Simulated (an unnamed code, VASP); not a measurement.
Two plane-wave programs on AgI

```xyz
2
Lattice="0.0000 3.1617 3.1617 3.1617 0.0000 3.1617 3.1617 3.1617 0.0000" Properties=species:S:1:pos:R:3 pbc="T T T"
Ag    0.0000    0.0000    0.0000
I     1.5809    1.5809    1.5809
```

Alike in both runs: task single point; functional PBE; k mesh 7 × 7 × 7; occupations methfessel-paxton of order 1, width 0.0129 eV; no spin polarisation.

```csv
,VASP,unnamed code
version,VASP 6.6.1,unnamed code
potentials or method,"VASP PAW PBE potentials, release 64 (Ag, I)",PAW plane waves
plane-wave cutoff (eV),520,420
valence electrons in the cell,18,36
```

VASP gave:

- gap on the k mesh at the Fermi level (eV): 1.35
- pressure (GPa): 5.3

Question: Which values does the unnamed code return?

Answer: gap on the k mesh at the Fermi level (eV): 1.34; pressure (GPa): 5.4.

The two sets of potentials don't hold the same shells in valence.

Caveats: spin-orbit coupling is left out, which moves the levels of the heavy elements.
